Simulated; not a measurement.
input.yaml

```yaml
crystal:
  lattice:
    - [2.3396046506, -1.4613508865, 0.240250009]
    - [2.3396046506, 1.4613508865, 0.240250009]
    - [-0.6839728318, 0.0, 5.8219924323]
  atoms:
    - { symbol: F, position: [0.8967117595, 0.6044793703, 0.1022110163] }
    - { symbol: F, position: [0.3955206297, 0.1032882405, 0.3977889837] }
    - { symbol: F, position: [0.1032882405, 0.3955206297, 0.8977889837] }
    - { symbol: F, position: [0.6044793703, 0.8967117595, 0.6022110163] }
hamiltonian:
  xc: lda
  pseudopotentials:
    kind: paw
    paw:
      F: "pseudopotentials/F.paw"
basis:
  ecutwfc: 420
  fft_grid_basis: typed
kpoints:
  mp_grid: { grid: [11, 11, 5], shift: [0, 0, 0] }
magnetization:
  spin_polarized: false
scf:
  occupations: { method: fermi_dirac, width: 0.05 }
output:
  stress: true
```

Terminal output

```
Warning: the record states the generating functional pbe (its physics header spells it `PBE`), which answers neither for hamiltonian.xc's functional nor for the lda family's — results may be inconsistent (PPs are generated against a specific XC)
Engine: dft, aarch64-unknown-linux-gnu
Pseudopotentials: kind: paw
Pseudopotential: F, paw, valence charge 7, recommended cutoff 420 eV (normal) 
Functional definition: SPW92
  exchange = slater_x
  correlation = pw_c
Crystal: 4 atoms, lattice volume = 40.291 Å³
Basis set: ecut = 420 eV, 789 PW (Γ)
Bands: 18, of which v1, the nominal top of the filled ones, is band 14 counted from 1 (13 counted from 0)
Symmetry: 4 space group operations
Space group: C2/c (ITA 15), of the structure as read, at distance tolerance 3.4e-5 Å
k-points: 168 of 605
Non-local potential: F, projectors of the file, l = 0: 2, l = 1: 2, l = 2: 1
PAW form: soft (Blöchl's): semilocal exchange-correlation on the pseudo side does not see the compensation charge
PAW frozen core: F, regenerated for the run's functional, and the local potential with it (the file was generated under x = pbe(κ = 0.804, μ = 0.2195149727645171), c = pbe(β = 0.06672455060314922))
PAW one-centre angular grid: F, 110 points (default); XC on 64 Gauss nodes
Initial density: superposition of atomic densities (neutral atoms: chi_scale 0, normalization atom), corrected by the library's trained network
Initial wavefunctions: pseudopotential atomic-orbital guess
Functional: x = slater, c = lda
SCF iter   1: F=—  HF=-3163.088162 eV  |F-HF|=—  |Δ(HF+E_count)|=         —  Δρ=2.15e-2  dr2=9.36e-2  ethr=1.77e-3  ⟨swp⟩=5.7  Hψ=13960  notcnv=0
SCF iter   2: F=—  HF=-3163.053988 eV  |F-HF|=—  |Δ(HF+E_count)|=   3.42e-2  Δρ=5.91e-3  dr2=3.24e-3  ethr=3.34e-4  ⟨swp⟩=2.5  Hψ=6981  notcnv=0
SCF iter   3: F=—  HF=-3163.052889 eV  |F-HF|=—  |Δ(HF+E_count)|=   1.10e-3  Δρ=2.43e-3  dr2=6.07e-4  ethr=1.16e-5  ⟨swp⟩=2.0  Hψ=5146  notcnv=0
SCF iter   4: F=—  HF=-3163.052686 eV  |F-HF|=—  |Δ(HF+E_count)|=   2.04e-4  Δρ=1.43e-4  dr2=3.43e-6  ethr=2.17e-6  ⟨swp⟩=1.9  Hψ=4595  notcnv=0
SCF iter   5: F=—  HF=-3163.052685 eV  |F-HF|=—  |Δ(HF+E_count)|=   1.49e-7  Δρ=3.30e-5  dr2=1.02e-7  ethr=1.23e-8  ⟨swp⟩=2.1  Hψ=4653  notcnv=0
SCF iter   6: F=-3163.052685 eV  HF=-3163.052685 eV  |F-HF|=1.11e-10  |Δ(HF+E_count)|=   1.56e-8  Δρ=1.49e-6  dr2=1.59e-10  ethr=3.57e-10  ⟨swp⟩=3.0  Hψ=8406  notcnv=0
SCF 1 converged in 6 iterations: F = -3163.052685 eV  dr2 = 1.59e-10
SCF converged after 6 iterations
Free energy (F): -3163.052685 eV
Harris-Foulkes:  -3163.052685 eV  (|F-HF|=1.11e-10)
Internal energy: -3163.052685 eV  (E = F + TS)
E sigma→0 (E₀):  -3163.052685 eV
Fermi energy:    1.818726 eV
--- Per-component energies (eV) ---
  E_band       = -247.034327
  E_kinetic    = 810.137913
  E_local      = -2313.541964  (includes V_loc(G=0)·N_el)
  E_nonlocal   = 303.068339
  E_hartree    = 806.198276
  E_xc         = -306.810810
  E_vxc        = -397.042142  (∫ρ·V_xc dr)
  E_paw        = -745.130834  (= ΣΔE_a)
  E_vpaw       = -262.061303  (= ΣTr[D̂ρ^β])
  E_aug_tail   = 0.008248  (compensation charges beyond the density's cutoff)
  E_ewald      = -1717.434860
  E_core_change = 0.453007  (= ΣΔE_core)
  E_smearing   = -0.000000  (= −TS)
  E_closure    = 0.000000  (closes the sum)
  Σ components = -3163.052685   (vs F -3163.052685, Δ=0.00e0)
--- Stress (GPa, compression-positive) ---
        2.512363       0.000000      -2.695352
        0.000000       9.805393       0.000000
       -2.695351       0.000000      26.492371
  P = ⅓ Tr σ = 12.9367 GPa (129.367 kbar)
```

Time and hardware: the run behind this (4 atoms in its input) took 2.9 s (wall time) on 2 threads (processor not recorded). The program was a development build.
